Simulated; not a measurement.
# AlNi: how the settings move a relaxation

Question: which choices in the input matter for AlNi?

Computed with an electronic-structure code (reference: DFT, PBEsol, PAW with the program's default frozen-core files, scalar-relativistic; relaxation of cell and atoms, unless a step's input says otherwise).

**What is known from experiment.**

The values below are compiled ones for bulk nickel aluminide in the ordered CsCl-type (B2) structure, space group Pm-3m. This phase exists over a range of several atomic per cent about the equiatomic composition, and its cell size and density vary with the nickel content, so the figures are not fine tests of a calculation on stoichiometric NiAl.

Measurements of the cubic cell give a = 2.881 Å [5] and, to fewer figures, 2.88 Å [6]. A third value, 2.865 Å [4], is old and clearly too small for stoichiometric NiAl; 2.881 Å also lies slightly below the modern stoichiometric value.

Density determinations give 5.85 g/cm³ [3], 5.86 g/cm³ [7] and 5.9 g/cm³ [8]. An ideal stoichiometric crystal with the usual cell would have a density of about 5.9 g/cm³.

Elastic measurements give a Young's modulus of 184 GPa at room temperature [2], and the same figure is listed for 20 °C [3]; the two entries may go back to one measurement. An elastic modulus of 293 GPa [1] is unusual, being about half as large again as the accepted polycrystalline value of roughly 190 GPa. Single crystals of NiAl are strongly anisotropic, so a calculated modulus should be averaged over orientations before it is compared with 184 GPa. Thermal softening places the room-temperature modulus somewhat below that of the static lattice.

Sources

[1] a printed reference work, on brazing of ceramics and intermetallic compounds
[2] a printed reference work, on mechanical alloying synthesis of intermetallic compounds
[3] a printed reference work, on stiffness and oxidation resistance of intermetallic compounds
[4] a printed reference work, on lattice parameters of common binary compounds
[5] a printed reference work, on crystal structures of wurtzite, nickel arsenide, caesium chloride compounds
[6] a printed reference work, on crystal lattice parameters listed by structure type
[7] a printed reference work, on refractory metal alloys and structural intermetallic compounds
[8] a printed reference work, on intermetallics and metal matrix composite materials

The runs below aren't set against these values.

### Step 1. The system as given

The structure is cubic, space group Pm-3m (No. 221). The conventional cell has a = 2.881 Å, b = 2.881 Å, c = 2.881 Å, α = 90.00°, β = 90.00°, γ = 90.00°. Around Al (site symmetry m-3m) lie 8 Ni at 2.50 Å. Ni (site symmetry m-3m) is surrounded by 8 Al at 2.50 Å.

Structure file:

```xyz
2
Lattice="2.8810 0.0000 0.0000 0.0000 2.8810 0.0000 0.0000 0.0000 2.8810" Properties=species:S:1:pos:R:3 pbc="T T T"
Al    0.0000    0.0000    0.0000
Ni    1.4405    1.4405    1.4405
```

### Step 2. The reference run

The input, input.yaml:

```yaml
crystal:
  lattice:
    - [2.881, 0.0, 0.0]
    - [0.0, 2.881, 0.0]
    - [0.0, 0.0, 2.881]
  atoms:
    - { symbol: Al, position: [0.0, 0.0, 0.0] }
    - { symbol: Ni, position: [0.5, 0.5, 0.5] }
kpoints:
  mp_grid: { grid: [14, 14, 14] }
scf:
  occupations: { method: fermi_dirac, width: 0.1 }
hamiltonian:
  xc: pbesol
  pseudopotentials: { kind: paw }
relax:
  f_tol: 0.002
  max_steps: 80
  cell: {}
output:
  forces: true
  stress: true
```

On the command line:

```console
dft run input.yaml --threads 1 --pin off --max-ram 3072MiB --backend cpu --events-out ev --progress --plain --runs-dir out
```

From the output:

```text
[...]
Basis set: ecut = 420 eV, 461 PW (Γ), exchange–correlation on 40×40×40 points (8 copies of the dense FFT grid, shifted against one another)
[...]
k-points: 120 of 2744
[...]
SCF iter   1: F=—  HF=-6330.879085 eV  |F-HF|=—  |Δ(HF+E_count)|=         —  Δρ=1.90e-2  dr2=5.09e-2  ethr=1.77e-3  ⟨swp⟩=4.7  Hψ=8209  notcnv=0
preconditioner: auto → none  [metal: Δε(μ)=0.021 eV  Ē_g=9.616 eV  σ=0.100 eV  W_gap=0.05  n_scr=6 (ndim 8)  ℏωp=27.4 eV  f_vac=0.000  D(μ)=0.91/eV (n_scr^D=6)  sad-step TF]
SCF iter   2: F=—  HF=-6330.873059 eV  |F-HF|=—  |Δ(HF+E_count)|=   6.03e-3  Δρ=6.64e-3  dr2=7.10e-3  ethr=2.42e-4  ⟨swp⟩=2.0  Hψ=3145  notcnv=0  defer=6
[...]
relax step   1: F+E_penalty+E_count = -6330.87224047 eV  Δ(F+E_penalty+E_count) = +0.000e0 eV  max|allowed force component| = 6.995e-29 eV/Å  Δτ_max = 0.0000 Å  P = -3.171 GPa  Ω = 23.913 Å³  (6 SCF iters, dr2 threshold 1.00e-7 eV, accepted)
[...]
relax step   2: F+E_penalty+E_count = -6330.87620130 eV  Δ(F+E_penalty+E_count) = -3.961e-3 eV  max|allowed force component| = 1.053e-29 eV/Å  Δτ_max = 0.0000 Å  P = -1.260 GPa  Ω = 23.635 Å³  energy of the carried Pulay correction = +1.012e-4 eV  (6 SCF iters
[...]
relax step   3: F+E_penalty+E_count = -6330.87695542 eV  Δ(F+E_penalty+E_count) = -7.541e-4 eV  max|allowed force component| = 4.240e-29 eV/Å  Δτ_max = 0.0000 Å  P = +0.041 GPa  Ω = 23.455 Å³  energy of the carried Pulay correction = +1.672e-4 eV  (6 SCF iters
[...]
SCF iter   5: F=-6330.876794 eV  HF=-6330.876794 eV  |F-HF|=0.00e0  |Δ(HF+E_count)|=  1.00e-11  Δρ=6.51e-8  dr2=4.24e-13  ethr=1.00e-12  ⟨swp⟩=1.0  Hψ=1800  notcnv=0
SCF iter   6: F=-6330.876794 eV  HF=-6330.876794 eV  |F-HF|=2.73e-12  |Δ(HF+E_count)|=  9.09e-13  Δρ=1.07e-8  dr2=2.70e-14  ethr=1.00e-12  ⟨swp⟩=3.1  Hψ=6566  notcnv=0
[...]
relax step   4: F+E_penalty+E_count = -6330.87679376 eV  Δ(F+E_penalty+E_count) = +1.617e-4 eV  max|allowed force component| = 1.709e-29 eV/Å  Δτ_max = 0.0000 Å  P = +0.035 GPa  Ω = 23.455 Å³  stress off target by 3.48e-2 GPa  SCF on the basis re-selected at t
[...]
SCF converged after 6 iterations
Free energy (F): -6330.876794 eV
[...]
E sigma→0 (E₀):  -6330.862568 eV
[...]
Fermi energy:    14.181643 eV
[...]
  P = ⅓ Tr σ = 0.0348 GPa (0.348 kbar)
--- Relaxed structure (3 steps of the walk, 3 accepted, 1 SCFs on fresh bases) ---
[...]
```

Run time: 8.6 s. Hardware: 1 thread of Intel Xeon Platinum 8259CL at 2.50GHz (Skylake/Cascade Lake), shared host; peak memory 0.4 GiB.

### Step 3. Variant: occupations.method tetrahedron, width left out

Edit input.yaml of step 2 so:

```diff
@@ -11,3 +11,3 @@
 scf:
-  occupations: { method: fermi_dirac, width: 0.1 }
+  occupations: { method: tetrahedron }
 hamiltonian:
```

On the command line:

```console
dft run input.yaml --threads 1 --pin off --max-ram 3072MiB --backend cpu --events-out ev --progress --plain --runs-dir out
```

Output:

```text
Warning: relax: with tetrahedron occupations the Hellmann–Feynman forces and the energy need not agree along the walk (scf.occupations.method in the input reference, under Limitations); prefer a smearing scheme for the relaxation and re-run the relaxed geometry with tetrahedron occupations for the final energies/DOS
Warning: output.forces, output.stress, relax.cell or npt_langevin: where a Kohn–Sham band that disperses or a degenerate level is filled in part under the method tetrahedron, the forces or the stress that this run publishes need not agree with its energy (scf.occupations.method in the input reference, under Limitations); prefer a smearing scheme for the forces or the stress
Engine: dft
Pseudopotentials: kind: paw
Pseudopotential: Al, paw, valence charge 3, recommended cutoff 420 eV (normal), Al.paw
Pseudopotential: Ni, paw, valence charge 18, recommended cutoff 420 eV (normal), Ni.paw
Functional definition: PBEsol
  exchange = pbesol_x
  correlation = pbesol_c
Crystal: 2 atoms, lattice volume = 23.913 Å³
Basis set: ecut = 420 eV, 461 PW (Γ), exchange–correlation on 40×40×40 points (8 copies of the dense FFT grid, shifted against one another)
Bands: 15, of which v1, the nominal top of the filled ones, is band 11 counted from 1 (10 counted from 0)
Symmetry: 48 space group operations
Space group: Pm-3m (ITA 221), of the structure as read, at distance tolerance 2.9e-5 Å
k-points: 120 of 2744
Non-local potential: Al, projectors of the file, l = 0: 2, l = 1: 2, l = 2: 1
Non-local potential: Ni, projectors of the file, l = 0: 3, l = 1: 2, l = 2: 3, l = 3: 1
PAW form: soft (Blöchl's): semilocal exchange-correlation on the pseudo side does not see the compensation charge
PAW frozen core: Al, regenerated for the run's functional, and the local potential with it (the file was generated under x = pbe(κ = 0.804, μ = 0.2195149727645171), c = pbe(β = 0.06672455060314922))
PAW frozen core: Ni, regenerated for the run's functional, and the local potential with it (the file was generated under x = pbe(κ = 0.804, μ = 0.2195149727645171), c = pbe(β = 0.06672455060314922))
PAW one-centre angular grid: Al, 110 points (default); XC on 64 Gauss nodes
PAW one-centre angular grid: Ni, 590 points (default); XC on 64 Gauss nodes
Initial density: superposition of atomic densities (neutral atoms: chi_scale 0, normalization atom), corrected by the library's trained network
Initial wavefunctions: pseudopotential atomic-orbital guess
Functional: x = pbesol(κ = 0.804, μ = 0.12345679012345678), c = pbesol(β = 0.046)
SCF iter   1: F=—  HF=-6330.865780 eV  |F-HF|=—  |Δ(HF+E_count)|=         —  Δρ=1.83e-2  dr2=4.63e-2  ethr=1.77e-3  ⟨swp⟩=5.1  Hψ=8683  notcnv=0
preconditioner: auto → none  [metal: no gap  n_scr=6 (ndim 8)  ℏωp=27.4 eV  f_vac=0.000  sad-step TF]
SCF iter   2: F=—  HF=-6330.869484 eV  |F-HF|=—  |Δ(HF+E_count)|=   3.70e-3  Δρ=2.12e-2  dr2=6.65e-2  ethr=2.21e-4  ⟨swp⟩=2.3  Hψ=4092  notcnv=0  defer=25
SCF iter   3: F=—  HF=-6330.859807 eV  |F-HF|=—  |Δ(HF+E_count)|=   9.68e-3  Δρ=3.44e-3  dr2=1.91e-3  ethr=2.21e-4  ⟨swp⟩=2.5  Hψ=2829  notcnv=0  defer=25
SCF iter   4: F=—  HF=-6330.859471 eV  |F-HF|=—  |Δ(HF+E_count)|=   3.36e-4  Δρ=3.40e-4  dr2=1.41e-5  ethr=9.10e-6  ⟨swp⟩=2.3  Hψ=2814  notcnv=0  defer=25
SCF iter   5: F=—  HF=-6330.859457 eV  |F-HF|=—  |Δ(HF+E_count)|=   1.39e-5  Δρ=1.42e-4  dr2=3.19e-6  ethr=6.71e-8  ⟨swp⟩=2.2  Hψ=3153  notcnv=0  defer=25
SCF iter   6: F=—  HF=-6330.859456 eV  |F-HF|=—  |Δ(HF+E_count)|=   7.29e-7  Δρ=4.03e-5  dr2=2.74e-7  ethr=1.52e-8  ⟨swp⟩=2.0  Hψ=2297  notcnv=0  defer=25
SCF iter   7: F=—  HF=-6330.859467 eV  |F-HF|=—  |Δ(HF+E_count)|=   1.05e-5  Δρ=5.47e-6  dr2=4.70e-9  ethr=1.31e-9  ⟨swp⟩=2.4  Hψ=2819  notcnv=0  defer=25
SCF iter   8: F=—  HF=-6330.859467 eV  |F-HF|=—  |Δ(HF+E_count)|=   5.45e-9  Δρ=1.31e-6  dr2=2.74e-10  ethr=2.24e-11  ⟨swp⟩=2.1  Hψ=2646  notcnv=0  defer=25
SCF iter   9: F=-6330.859467 eV  HF=-6330.859467 eV  |F-HF|=9.09e-13  |Δ(HF+E_count)|=   1.73e-9  Δρ=3.84e-8  dr2=2.13e-13  ethr=1.00e-12  ⟨swp⟩=5.1  Hψ=7330  notcnv=0
SCF 1 converged in 9 iterations: F = -6330.859467 eV  dr2 = 2.13e-13
relax step   1: F+E_penalty+E_count = -6330.85946678 eV  Δ(F+E_penalty+E_count) = +0.000e0 eV  max|allowed force component| = 2.307e-28 eV/Å  Δτ_max = 0.0000 Å  P = -3.296 GPa  Ω = 23.913 Å³  (9 SCF iters, accepted)
Crystal: 2 atoms, lattice volume = 23.624 Å³
Initial density: handed on by an earlier stage of this run
Initial wavefunctions: those handed on with the density
iter 1 solved again at ethr=1.87e-6 eV; its pass at ethr=3.10e-3 eV (dr2=3.93e-4 eV) is discarded
SCF iter   1: F=—  HF=-6330.863773 eV  |F-HF|=—  |Δ(HF+E_count)|=         —  Δρ=1.66e-3  dr2=4.12e-4  ethr=1.87e-6  ⟨swp⟩=2.0  Hψ=11494  notcnv=0
preconditioner: auto → none  [metal: no gap  n_scr=6 (ndim 8)  ℏωp=27.5 eV  f_vac=0.000]
SCF iter   2: F=—  HF=-6330.864027 eV  |F-HF|=—  |Δ(HF+E_count)|=   2.54e-4  Δρ=3.81e-3  dr2=2.33e-3  ethr=1.87e-6  ⟨swp⟩=2.9  Hψ=3726  notcnv=0  recentre
SCF iter   3: F=—  HF=-6330.863715 eV  |F-HF|=—  |Δ(HF+E_count)|=   3.12e-4  Δρ=7.18e-4  dr2=7.76e-5  ethr=1.87e-6  ⟨swp⟩=3.5  Hψ=3695  notcnv=0
SCF iter   4: F=—  HF=-6330.863688 eV  |F-HF|=—  |Δ(HF+E_count)|=   2.77e-5  Δρ=6.63e-5  dr2=8.91e-7  ethr=3.69e-7  ⟨swp⟩=2.2  Hψ=2494  notcnv=0
SCF iter   5: F=—  HF=-6330.863700 eV  |F-HF|=—  |Δ(HF+E_count)|=   1.25e-5  Δρ=3.72e-5  dr2=1.95e-7  ethr=4.24e-9  ⟨swp⟩=2.0  Hψ=3132  notcnv=0
SCF iter   6: F=—  HF=-6330.863700 eV  |F-HF|=—  |Δ(HF+E_count)|=   8.42e-8  Δρ=2.43e-6  dr2=1.06e-9  ethr=9.27e-10  ⟨swp⟩=2.0  Hψ=2359  notcnv=0
SCF iter   7: F=-6330.863700 eV  HF=-6330.863700 eV  |F-HF|=5.46e-12  |Δ(HF+E_count)|=   1.45e-9  Δρ=2.32e-7  dr2=6.21e-12  ethr=1.00e-12  ⟨swp⟩=4.7  Hψ=8954  notcnv=0
SCF 2 converged in 7 iterations: F = -6330.863700 eV  dr2 = 6.21e-12
relax step   2: F+E_penalty+E_count = -6330.86370001 eV  Δ(F+E_penalty+E_count) = -4.233e-3 eV  max|allowed force component| = 1.183e-30 eV/Å  Δτ_max = 0.0000 Å  P = -1.308 GPa  Ω = 23.624 Å³  energy of the carried Pulay correction = +1.051e-4 eV  (7 SCF iters, accepted)
Crystal: 2 atoms, lattice volume = 23.438 Å³
iter 1 solved again at ethr=8.09e-7 eV; its pass at ethr=3.10e-3 eV (dr2=1.70e-4 eV) is discarded
SCF iter   1: F=—  HF=-6330.864507 eV  |F-HF|=—  |Δ(HF+E_count)|=         —  Δρ=1.10e-3  dr2=1.80e-4  ethr=8.09e-7  ⟨swp⟩=2.0  Hψ=11482  notcnv=0
preconditioner: auto → none  [metal: no gap  n_scr=6 (ndim 8)  ℏωp=27.7 eV  f_vac=0.000]
SCF iter   2: F=—  HF=-6330.864620 eV  |F-HF|=—  |Δ(HF+E_count)|=   1.14e-4  Δρ=2.53e-3  dr2=1.01e-3  ethr=8.09e-7  ⟨swp⟩=3.0  Hψ=3748  notcnv=0  recentre
SCF iter   3: F=—  HF=-6330.864479 eV  |F-HF|=—  |Δ(HF+E_count)|=   1.41e-4  Δρ=4.68e-4  dr2=3.29e-5  ethr=8.09e-7  ⟨swp⟩=3.6  Hψ=3717  notcnv=0
SCF iter   4: F=—  HF=-6330.864471 eV  |F-HF|=—  |Δ(HF+E_count)|=   8.24e-6  Δρ=4.56e-5  dr2=4.20e-7  ethr=1.57e-7  ⟨swp⟩=2.2  Hψ=2506  notcnv=0
SCF iter   5: F=—  HF=-6330.864482 eV  |F-HF|=—  |Δ(HF+E_count)|=   1.10e-5  Δρ=2.56e-5  dr2=9.09e-8  ethr=2.00e-9  ⟨swp⟩=2.1  Hψ=3138  notcnv=0
SCF iter   6: F=—  HF=-6330.864482 eV  |F-HF|=—  |Δ(HF+E_count)|=   5.79e-8  Δρ=9.41e-7  dr2=2.25e-10  ethr=4.33e-10  ⟨swp⟩=2.2  Hψ=2469  notcnv=0
SCF iter   7: F=-6330.864482 eV  HF=-6330.864482 eV  |F-HF|=1.55e-11  |Δ(HF+E_count)|=   1.81e-9  Δρ=3.33e-7  dr2=1.33e-11  ethr=1.00e-12  ⟨swp⟩=5.7  Hψ=7622  notcnv=0
SCF 3 converged in 7 iterations: F = -6330.864482 eV  dr2 = 1.33e-11
relax step   3: F+E_penalty+E_count = -6330.86448205 eV  Δ(F+E_penalty+E_count) = -7.820e-4 eV  max|allowed force component| = 1.057e-29 eV/Å  Δτ_max = 0.0000 Å  P = +0.044 GPa  Ω = 23.438 Å³  energy of the carried Pulay correction = +1.737e-4 eV  (7 SCF iters, accepted)
Initial wavefunctions: pseudopotential atomic-orbital guess (no wavefunctions were taken with the density)
iter 1 solved again at ethr=6.16e-9 eV; its pass at ethr=3.10e-3 eV (dr2=1.29e-6 eV) is discarded
SCF iter   1: F=—  HF=-6330.864319 eV  |F-HF|=—  |Δ(HF+E_count)|=         —  Δρ=2.57e-5  dr2=1.90e-8  ethr=6.16e-9  ⟨swp⟩=3.9  Hψ=14901  notcnv=0
SCF iter   2: F=—  HF=-6330.864316 eV  |F-HF|=—  |Δ(HF+E_count)|=   2.45e-6  Δρ=1.62e-5  dr2=3.48e-8  ethr=9.05e-11  ⟨swp⟩=3.1  Hψ=4102  notcnv=0  defer=1
SCF iter   3: F=—  HF=-6330.864316 eV  |F-HF|=—  |Δ(HF+E_count)|=   8.95e-8  Δρ=2.64e-5  dr2=9.21e-8  ethr=9.05e-11  ⟨swp⟩=3.0  Hψ=3634  notcnv=0  recentre
SCF iter   4: F=—  HF=-6330.864316 eV  |F-HF|=—  |Δ(HF+E_count)|=   5.34e-8  Δρ=3.67e-6  dr2=5.68e-10  ethr=9.05e-11  ⟨swp⟩=3.0  Hψ=3443  notcnv=0
SCF iter   5: F=—  HF=-6330.864316 eV  |F-HF|=—  |Δ(HF+E_count)|=   1.37e-8  Δρ=1.96e-6  dr2=5.44e-10  ethr=2.70e-12  ⟨swp⟩=2.0  Hψ=3078  notcnv=0
SCF iter   6: F=-6330.864316 eV  HF=-6330.864316 eV  |F-HF|=7.28e-12  |Δ(HF+E_count)|=   1.21e-9  Δρ=3.09e-7  dr2=1.15e-11  ethr=1.00e-12  ⟨swp⟩=4.0  Hψ=8358  notcnv=0
SCF 4 converged in 6 iterations: F = -6330.864316 eV  dr2 = 1.15e-11
relax step   4: F+E_penalty+E_count = -6330.86431625 eV  Δ(F+E_penalty+E_count) = +1.658e-4 eV  max|allowed force component| = 6.426e-30 eV/Å  Δτ_max = 0.0000 Å  P = +0.038 GPa  Ω = 23.438 Å³  stress off target by 3.77e-2 GPa  SCF on the basis re-selected at this cell (its energy is not comparable with the rows above)  (6 SCF iters)
basis re-selected at this cell: Δ(F+E_penalty+E_count) = +1.658e-4 eV, ΔP = -0.007 GPa vs the last step (what re-selecting the basis moved, of the pressure what is left beyond the Pulay correction that the steps carried, after the strain that the cell walked since its last selection, with what the two solves' SCF thresholds leave and, on support functions, any second-order correction that the steps lacked; it is no measure of the basis error at this ecutwfc). This SCF's stress stands 3.77e-2 GPa from its target on what of the cell is left free (relax.cell.stress_tol is 5.00e-2 GPa) and its largest allowed force component is 6.43e-30 eV/Å (relax.f_tol is 2.00e-3 eV/Å): within both
SCF converged after 6 iterations
Stability not checked: this state was not tested for a lower state beside it, because cold or Methfessel-Paxton smearing, or corrected tetrahedra, fill the levels in a way that the test cannot read (fill_not_monotonic; see scf.lower_state_search)
Free energy (F): -6330.864316 eV
Harris-Foulkes:  -6330.864316 eV  (|F-HF|=7.28e-12)
Internal energy: -6330.864309 eV  (E = F + TS)
E sigma→0 (E₀):  -6330.864316 eV
Entropy (-TS):   -0.000008 eV (-0.004 meV/atom)
Fermi energy:    14.207146 eV
--- Per-component energies (eV) ---
  E_band       = -331.441539
  E_kinetic    = 312.156062
  E_local      = -4418.298898  (includes V_loc(G=0)·N_el)
  E_nonlocal   = 648.677667
  E_hartree    = 1899.998310
  E_xc         = -125.923419
  E_vxc        = -141.162744  (∫ρ·V_xc dr)
  E_paw        = -2052.775687  (= ΣΔE_a)
  E_vpaw       = -532.810341  (= ΣTr[D̂ρ^β])
  E_aug_tail   = 0.000388  (compensation charges beyond the density's cutoff)
  E_ewald      = -2594.915159
  E_core_change = 0.216428  (= ΣΔE_core)
  E_smearing   = -0.000008  (= −TS)
  E_closure    = -0.000000  (closes the sum)
  Σ components = -6330.864316   (vs F -6330.864316, Δ=0.00e0)
--- Forces (eV/Å), atoms counted from 1 ---
  atom   1  Al    -0.00000000    -0.00000000    -0.00000000
  atom   2  Ni    -0.00000000     0.00000000     0.00000000
  max |Σ_I F_I| component: 1.24e-29 eV/Å
--- Stress (GPa, compression-positive) ---
        0.037709      -0.000000      -0.000000
       -0.000000       0.037709      -0.000000
       -0.000000      -0.000000       0.037709
  P = ⅓ Tr σ = 0.0377 GPa (0.377 kbar)
--- Band table (eV; the first three rows and the last of 120) ---
  k-point 0: bands = ["-88.8467", "-49.3947", "-49.3947", "-49.3947", "2.8932", "10.8560", "10.8560", "12.6248", "12.6248", "12.6248", "19.7529", "19.7529", "19.7529", "22.3774", "22.3774"]
  k-point 1: bands = ["-88.8467", "-49.3960", "-49.3946", "-49.3946", "2.9886", "10.8493", "10.8790", "12.5823", "12.5823", "12.6294", "18.7682", "19.8790", "19.8790", "22.3807", "23.2676"]
  k-point 2: bands = ["-88.8464", "-49.3995", "-49.3944", "-49.3944", "3.2733", "10.8044", "10.9441", "12.4675", "12.4675", "12.6422", "17.1601", "20.2452", "20.2452", "22.3903", "24.5495"]
  k-point 119: bands = ["-88.8420", "-49.4154", "-49.4154", "-49.4154", "9.9904", "9.9904", "9.9904", "13.2022", "13.2022", "16.1272", "16.1272", "16.1272", "18.0819", "18.7673", "18.7673"]
--- Relaxed structure (3 steps of the walk, 3 accepted, 1 SCFs on fresh bases) ---
  F+E_penalty+E_count = -6330.86431625 eV   max|allowed force component| = 6.426e-30 eV/Å   (the final SCF, on the basis selected at the relaxed cell)
  cell:  # Å, volume = 23.4377 Å³
    - [2.861791834708452, 1.0271626370065257e-33, -1.9259299443872356e-34]
    - [0.0, 2.861791834708452, -1.6049416203226965e-35]
    - [0.0, 0.0, 2.861791834708452]
  atoms:
    - { symbol: Al, position: [-3.6767145762267833e-34, 8.077630508392734e-35, 1.9497728813361467e-35] }
    - { symbol: Ni, position: [0.5, 0.5, 0.5] }
```

It took 11 s on 1 thread of Intel Xeon Platinum 8259CL at 2.50GHz (Skylake/Cascade Lake), shared host; peak memory 0.4 GiB.

Changing the smearing moves the energy by -0.9 meV/atom (σ→0 values). Cost: 29 SCF cycles against 24.

### Step 4. All runs together

```
                                              run     ending        energy change  pressure (GPa)  gap (eV)  force (eV/Å)  cycles   time
                                        reference  converged                    0             0.0      0.00          0.00      24  8.6 s
1: occupations.method tetrahedron, width left out  converged  -0.9 meV/atom (σ→0)             0.0      0.00          0.00      29   11 s
```

**Reading.** Changing the smearing moves the energy by -0.9 meV/atom (σ→0 values). Cost: 29 SCF cycles against 24.
